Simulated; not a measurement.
The calculation used DFT PBE, scalar-relativistic, plane waves, PAW. All cells share a 420 eV cutoff and Γ-centred k meshes spaced at most about 0.3 Å⁻¹ (2π included). No spin polarisation.

All energies are static (0 K, no zero-point motion).

Two forms of Al5InN6 were relaxed alike.

A.

Space group P4/mmm (No. 123). a = 2.987 Å, b = 2.987 Å, c = 12.617 Å, α = 90.00°, β = 90.00°, γ = 90.00°
```csv
atom,site,symmetry,x,y,z
Al,2g,4mm,0.0000,0.0000,0.8148
Al,2h,4mm,0.5000,0.5000,0.3432
Al,1b,4/mmm,0.0000,0.0000,0.5000
In,1c,4/mmm,0.5000,0.5000,0.0000
N,1a,4/mmm,0.0000,0.0000,0.0000
N,2h,4mm,0.5000,0.5000,0.1860
N,2g,4mm,0.0000,0.0000,0.3428
N,1d,4/mmm,0.5000,0.5000,0.5000
```

B.

Space group P-3m1 (No. 164). a = 2.952 Å, b = 2.952 Å, c = 14.599 Å, α = 90.00°, β = 90.00°, γ = 120.00°
```json
{"atom": "Al", "site": "1a", "symmetry": "-3m.", "x": "0.0000", "y": "0.0000", "z": "0.0000"}
{"atom": "Al", "site": "2d", "symmetry": "3m.", "x": "0.3333", "y": "0.6667", "z": "0.8396"}
{"atom": "Al", "site": "2d", "symmetry": "3m.", "x": "0.6667", "y": "0.3333", "z": "0.6790"}
{"atom": "In", "site": "1b", "symmetry": "-3m.", "x": "0.0000", "y": "0.0000", "z": "0.5000"}
{"atom": "N", "site": "2d", "symmetry": "3m.", "x": "0.6667", "y": "0.3333", "z": "0.9198"}
{"atom": "N", "site": "2c", "symmetry": "3m.", "x": "0.0000", "y": "0.0000", "z": "0.7595"}
{"atom": "N", "site": "2d", "symmetry": "3m.", "x": "0.3333", "y": "0.6667", "z": "0.6026"}
```

**Question.** Which form is favoured at zero pressure, and by what margin per atom?

**Answer.** B is lower, by 47 meV/atom. A has Al and In ordered on rock salt sites, space group P4/mmm (No. 123), 9.4 Å³/atom and a gap of 2.15 eV on its mesh; B has Al and In ordered on rock salt sites, space group P-3m1 (No. 164), 9.2 Å³/atom and a gap of 2.82 eV. Counting N atoms around Al and In (those within 1.25 times the shortest such distance or 1.15 times the sum of covalent radii; a plus sign parts nearer from farther groups; a slash parts the counts of unlike sites), A has Al 5+1/6, In 4+2 and B has Al 6, In 6. In A, Al on a site of symmetry 4mm has 1 N at 1.99 Å, 4 N at 2.11 Å and 1 N at 2.34 Å; around In lie 4 N at 2.11 Å and 2 N at 2.35 Å; around N on a site of symmetry 4/mmm lie 4 In at 2.11 Å and 2 Al at 2.34 Å; 5 more sites not described. In B, Al on a site of symmetry -3m has 6 N at 2.07 Å; around In lie 6 N at 2.27 Å; N on its first site has 6 Al at 2.07 Å; 4 more sites not described. Both come from invented guesses. The lowest form computed isn't among them: it has Al and In ordered on zinc blende sites, space group P-4m2 (No. 115), 11.4 Å³/atom and lies 214 meV/atom below the best shown.

Kohn–Sham gaps at this level usually fall short of measured ones. Cells relaxed within their symmetry can be saddle points. Some structure types and database cells were kept out of the candidates from the start, so a known form may be missing.
